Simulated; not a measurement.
TiO: single run

input.yaml:

```yaml
crystal:
  lattice:
    - [2.22016032, 2.22016032, 0.0]
    - [-2.22016032, 2.22016032, 0.0]
    - [0.0, 0.0, 4.44032064]
  atoms:
    - { symbol: Ti, position: [0.0, 0.0, 0.0] }
    - { symbol: Ti, position: [0.5, 0.5, 0.5] }
    - { symbol: O, position: [0.0, 0.0, 0.5] }
    - { symbol: O, position: [0.5, 0.5, 0.0] }
kpoints:
  mp_grid: { grid: [6, 6, 4], shift: [0, 0, 0] }
magnetization:
  spin_polarized: true
scf:
  occupations: { method: fermi_dirac, width: 0.05 }
  mixing: { preconditioner: local_kerker }
hamiltonian:
  pseudopotentials: { kind: paw }
  xc: pbe
  hubbard: { sites: [{ species: Ti, l: d, u_eff: 6.0 }], double_counting: amf }
basis:
  ecutwfc: 420
output:
  forces: true
  stress: true
  eigenvalues: true
```

Launch command:

```bash
dft run input.yaml --threads 1 --pin off --max-ram 2560MiB --backend cpu --events-out ev --progress --plain --runs-dir out
```

Origin of the cell: a known structure type with other elements, at an estimated volume, so it need not be a known compound.

Output (shortened):

```
SCF iter   1: F=—  HF=-6138.935417 eV  Δρ=5.84e-2  dr2=5.33e0  dr2_m=0.00e0  M=0.000 μB ∫|m|=0.000 μB
SCF iter   2: F=—  HF=-6135.679996 eV  Δρ=1.07e-1  dr2=1.00e0  dr2_m=3.11e0  M=3.794 μB ∫|m|=3.794 μB
SCF iter   3: F=—  HF=-6137.650900 eV  Δρ=4.39e-2  dr2=6.96e-1  dr2_m=3.19e-1  M=2.393 μB ∫|m|=2.393 μB
SCF iter   4: F=—  HF=-6138.201694 eV  Δρ=3.01e-2  dr2=1.89e-1  dr2_m=1.76e-1  M=2.394 μB ∫|m|=2.397 μB  defer=138
SCF iter   5: F=—  HF=-6139.078960 eV  Δρ=1.23e-2  dr2=1.61e-1  dr2_m=1.00e-2  M=2.645 μB ∫|m|=2.656 μB  defer=154
SCF iter   6: F=—  HF=-6139.075376 eV  Δρ=6.64e-3  dr2=3.71e-3  dr2_m=1.07e-2  M=2.698 μB ∫|m|=2.711 μB  defer=194
SCF iter   7: F=—  HF=-6139.120348 eV  Δρ=8.97e-3  dr2=1.07e-2  dr2_m=1.20e-2  M=2.817 μB ∫|m|=2.832 μB  defer=194
SCF iter   8: F=—  HF=-6139.154766 eV  Δρ=1.03e-2  dr2=1.38e-2  dr2_m=1.64e-2  M=2.911 μB ∫|m|=2.926 μB  defer=194
SCF iter   9: F=—  HF=-6139.059326 eV  Δρ=5.12e-3  dr2=1.77e-3  dr2_m=7.27e-3  M=2.671 μB ∫|m|=2.684 μB  defer=194
SCF iter  10: F=—  HF=-6139.091632 eV  Δρ=1.28e-2  dr2=1.78e-2  dr2_m=3.16e-2  M=2.715 μB ∫|m|=2.730 μB  defer=195  recentre
[… 34 lines left out …]
SCF iter  45: F=—  HF=-6139.090932 eV  Δρ=1.26e-3  dr2=1.08e-4  dr2_m=4.61e-4  M=3.088 μB ∫|m|=3.106 μB  defer=210
SCF iter  46: F=—  HF=-6139.090979 eV  Δρ=1.25e-3  dr2=1.08e-4  dr2_m=4.59e-4  M=3.089 μB ∫|m|=3.108 μB  defer=210
SCF iter  47: F=—  HF=-6139.091070 eV  Δρ=1.28e-3  dr2=1.03e-4  dr2_m=4.98e-4  M=3.093 μB ∫|m|=3.111 μB  defer=210
SCF iter  48: F=—  HF=-6139.091232 eV  Δρ=1.14e-3  dr2=2.08e-4  dr2_m=3.56e-4  M=3.101 μB ∫|m|=3.119 μB
SCF iter  49: F=—  HF=-6140.946705 eV  Δρ=5.11e-3  dr2=7.51e-3  dr2_m=5.22e-3  M=0.033 μB ∫|m|=2.171 μB
SCF iter  50: F=—  HF=-6140.952908 eV  Δρ=1.09e-3  dr2=9.45e-4  dr2_m=3.74e-5  M=0.027 μB ∫|m|=2.190 μB
SCF iter  51: F=—  HF=-6140.952537 eV  Δρ=4.28e-4  dr2=2.25e-4  dr2_m=1.99e-6  M=0.027 μB ∫|m|=2.191 μB
SCF iter  52: F=—  HF=-6140.952478 eV  Δρ=3.53e-5  dr2=8.90e-7  dr2_m=1.68e-7  M=0.027 μB ∫|m|=2.191 μB
SCF iter  53: F=-6140.952478 eV  HF=-6140.952478 eV  Δρ=3.34e-6  dr2=2.24e-9  dr2_m=2.22e-9  M=0.027 μB ∫|m|=2.191 μB
SCF iter  54: F=-6140.952478 eV  HF=-6140.952478 eV  Δρ=3.34e-6  dr2=2.24e-9  dr2_m=2.22e-9  M=0.027 μB ∫|m|=2.191 μB
an SCF from an earlier converged SCF that another search, or another magnetic order, replaced, along what its orbitals showed of its open shells (or to have them read), with 16 of the crystal […]
SCF converged after 2 iterations
Stability not told: the SCF's own minimisation came to no verdict on its close; the lowest value that the minimisation read is 1.7e-2 (residual 8.8e-4): no lower mode is shown, and none is ruled out
Magnetization: -0.0000 μB (18.0000 up, 18.0000 down)
Absolute magnetization: 2.3403 μB (∫|ρ↑−ρ↓|, with the PAW one-centre terms)
Spin contamination: 1.8676 ħ² per cell (⟨S²⟩ above its minimum at these occupations)
Per-site moments (μB) at R_I (Å): [(-1.551e-6, 0.915816), (-1.551e-6, 0.915816), (-1.567e-6, 0.915816), (-1.567e-6, 0.915816)]
Free energy (F): -6142.755799 eV
Harris-Foulkes:  -6142.755799 eV  (|F-HF|=6.06e-10)
Internal energy: -6142.755799 eV  (E = F + TS)
E sigma→0 (E₀):  -6142.755799 eV
Fermi energy:    14.313384 eV
--- Per-component energies (eV) ---
  E_band       = -255.476020
  E_kinetic    = 902.017588
  E_local      = -2017.268065  (includes V_loc(G=0)·N_el)
  E_nonlocal   = 122.481431
  E_hartree    = 802.584873
  E_xc         = -343.409836
  E_vxc        = -433.344821  (∫ρ·V_xc dr)
  E_hubbard    = -7.257326  (on-site DFT+U / exact-exchange correction)
  E_vhub       = -14.514652  (the Hubbard potential's part of the band-sum identity)
  E_paw        = -2416.715326  (= ΣΔE_a)
  E_vpaw       = -420.022798  (= ΣTr[D̂ρ^β])
  E_aug_tail   = 0.005253  (compensation charges beyond the density's cutoff)
  E_ewald      = -3185.194391
  E_smearing   = -0.000000  (= −TS)
  Σ components = -6142.755799   (vs F -6142.755799, Δ=0.00e0)
DFT+U double counting: amf (around mean field; hamiltonian.hubbard.double_counting)
--- Forces (eV/Å), atoms counted from 1 ---
  atom   1  Ti     0.000000     0.000000    -0.000000
  atom   2  Ti    -0.000000    -0.000000     0.000000
  atom   3  O     -0.000000     0.000000     0.000000
  atom   4  O      0.000000    -0.000000     0.000000
  max |Σ_I F_I| component: 0.0 eV/Å
--- Stress (GPa, compression-positive) ---
        6.829319      -1.082157       0.001041
       -1.082157       6.829319       0.001041
        0.001033       0.001033       7.028837
  P = ⅓ Tr σ = 6.8958 GPa (68.958 kbar)
Occupation matrices written to <dir>
```

Caveats: spin is on but no moment was typed.

Time: 220 s of wall time on 1 CPU thread(s) of a shared host, from the program's own first density.
